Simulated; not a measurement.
Theory: DFT PBE, scalar-relativistic, plane waves, PAW. All cells share a 420 eV cutoff and Γ-centred k meshes spaced at most about 0.3 Å⁻¹ (about 0.25 or finer for metals, 2π included). No spin polarisation.

All energies are static (0 K, no zero-point motion).

Two relaxed structures of Al3B2P:

1. Space group Cmmm (No. 65), orthorhombic, a = 7.716 Å, b = 8.715 Å, c = 3.637 Å. Around Al on a site of symmetry m2m lie 2 B at 2.04 Å, 2 P at 2.36 Å and 2 Al at 2.85–3.01 Å; Al on a site of symmetry mmm has 2 Al at 2.85 Å and 4 B at 2.91 Å; around B lie 2 Al at 2.04 Å and 2 Al at 2.91 Å; around P lie 4 Al at 2.36 Å.

2. Space group P-6m2 (No. 187), hexagonal, a = 4.331 Å, c = 5.370 Å. Al on its first site has 3 Al at 2.50 Å, 6 B at 2.63 Å and 2 P at 2.68 Å; around Al on its second site lie 3 P at 2.50 Å, 2 Al at 2.68 Å and 6 B at 3.12 Å; Al on its third site is surrounded by 3 Al at 2.50 Å, 6 B at 2.63 Å and 2 Al at 2.68 Å; B has 1 B at 1.63 Å, 6 Al at 2.63 Å, 3 P at 3.12 Å and 3 Al at 3.12 Å; P is surrounded by 3 Al at 2.50 Å, 2 Al at 2.68 Å and 6 B at 3.12 Å.

Problem. Which is lower in energy, and by how much?

Solution. Cell 2 is lower, by 164 meV/atom. Cell 1 has space group Cmmm (No. 65), 20.4 Å³/atom and no gap on its mesh; cell 2 has space group P-6m2 (No. 187), 14.5 Å³/atom and no gap. Counting B or P atoms around Al (for each partner element, those within 1.25 times its shortest distance or 1.15 times the sum of covalent radii, where it is the nearest in units of that sum or under 1.3; the shortest distance is added where it exceeds 1.18 times the sum of covalent radii; a slash parts the counts of unlike sites), cell 1 has Al 4/4 from 2.9 Å and cell 2 has Al 3/6 from 2.6 Å/8. Cell 2 holds B–B pairs (shortest 1.63 Å); in cell 1 the shortest B–B distance is 3.64 Å. The denser one is the lower, and pressure would at first widen the difference. Even the lower one lies +0.89 eV/atom against the reference forms of the elements (uncorrected), so neither is stable at this level. Both come from invented guesses. The lowest form computed isn't among them: it has space group P-3m1 (No. 164), 13.0 Å³/atom and lies 0.59 eV/atom below the best shown.

Cells relaxed within their symmetry can be saddle points. Some candidate types were left out of the draw beforehand, so a known form may be missing.
